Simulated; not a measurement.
Formation energy of ThGe2 in the ZrSi2-type structure

Level of theory: DFT, PBE, scalar-relativistic, no spin polarisation; plane waves to 420 eV with PAW datasets, 8×8×8 k-mesh, Gaussian smearing of 0.05 eV; PAW files: the program's generated set soft_2.

This is a trial structure made by placing the elements on a prototype's sites, so it needn't be the stable form.

The structure is orthorhombic, space group Cmcm (No. 63). The conventional cell has a = 4.177 Å, b = 16.905 Å, c = 4.029 Å, α = 90.00°, β = 90.00°, γ = 90.00°. Th (site symmetry m2m) has 10 Ge at 3.07 to 3.37 Å as nearest neighbours. Ge (site symmetry m2m) has 2 Ge at 2.60 Å as nearest neighbours. Ge (site symmetry m2m) is surrounded by 4 Ge at 2.90 Å and 4 Th at 3.15 to 3.17 Å. (Neighbours are counted to 15 % beyond the shortest distance.)

The elements were computed in their standard states with the same datasets, cutoff and functional (metals past bismuth relaxed, though not below 94.5 % of their measured volumes, the rest of the way estimated from pressure and bulk modulus). Total energies depend on the potentials used, so only differences within one code and one set of settings carry meaning.

Energy of the relaxed cell (6 atoms, smearing extrapolated to zero): -43650.899 eV. Elements, in eV/atom: Th -13233.677, Ge -4294.984.

Question: What is the formation energy?

Answer: [-43650.899 − (2 × -13233.677 + 4 × -4294.984)] / 6 = -0.60 eV/atom, or -58 kJ per mole of atoms.

The value is for 0 K, without zero-point energy. A negative value shows stability against the elements alone, not against other compounds or structures.

Spin–orbit coupling, which matters for such heavy elements, is left out.

Wall-clock times with 6 atoms in the input, where recorded: PBE fixed-volume relaxation (7 runs), 66 to 79 s each; PBE single point, 85 s. They ran on 4 threads of Intel Xeon Platinum 8175M (Skylake/Cascade Lake). Launch command: `dft run input.yaml --threads 4 --pin off --max-ram 6144MiB --backend cpu --events-out ev --progress --plain --runs-dir out`. This isn't a like-for-like benchmark. The hosts were shared with other jobs. The program was a development build.
